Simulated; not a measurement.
The elements of this relaxed trial crystal are hidden behind letters.

```
lattice vectors (Å)
   4.2715    0.0000    0.0000
   0.0000    4.2715    0.0000
   0.0000    0.0000    8.9848
fractional positions
X 0.0000 0.0000 0.0000
Z 0.0000 0.5000 0.6397
Z 0.5000 0.0000 0.3603
Q 0.0000 0.5000 0.2821
Q 0.5000 0.0000 0.7179
Q 0.5000 0.5000 0.0000
```

Method: DFT PBE, scalar-relativistic, plane waves, PAW. Settings of the last relaxation (6-atom cell): 420 eV, 8×8×4 k points, Gaussian smearing of 0.10 eV, no spin polarisation.

| Item | Value |
| --- | --- |
| Space group | P-4m2 (No. 115) |
| Conventional cell | a = 4.271 Å, c = 8.985 Å |
| Volume per atom | 27.32 Å³ |
| Density | 6.48 g/cm³ |
| Formation energy | −0.21 eV/atom |
| Gap on the 8×8×4 mesh of the 6-atom cell | 0 eV (a metal) |

Energies are uncorrected and count from the elements' standard states at the same level.

Question: X is a d-block element of period 4, Z is a p-block element of period 5 and Q is a p-block element of period 5. Which elements are they?

Answer: X = Sc, Z = In, Q = Sb, so the formula is ScIn2Sb3. Density times volume gives a mean mass of 6.48 × 27.32/1.6605 = 106.6 u per atom, and this set has 106.6 u. Sc is surrounded by 4 Sb at 3.02 Å and 4 Sb at 3.31 Å; around In lie 5 Sb at 3.10–3.21 Å; Sb on a site of symmetry 2mm has 5 In at 3.10–3.21 Å, 2 Sb at 3.31 Å and 2 Sc at 3.31 Å; 1 more site not described. Other sets within the hints have nearly the same mass, so mass alone doesn't settle it; this one was computed.

These runs have no spin–orbit coupling, which can matter for Sb. A structure relaxed within its symmetry needn't be a true minimum. Another cell of the same search, in P3m1, lies 38 meV/atom lower, so this cell isn't the stable form at this level.

Wall-clock times with 6 atoms in the input, where recorded: PBE single point, 12 s; PBE cell relaxation (3 runs), 30 s to 2 min each. They ran on one thread of AMD EPYC 9R45 (Zen 5). Launch command: `dft run input.yaml --threads 1 --pin off --max-ram 2560MiB --backend cpu --events-out ev --progress --plain --runs-dir out`. Each time covers all that its run computed. The hosts were shared with other jobs. The program was a development build.
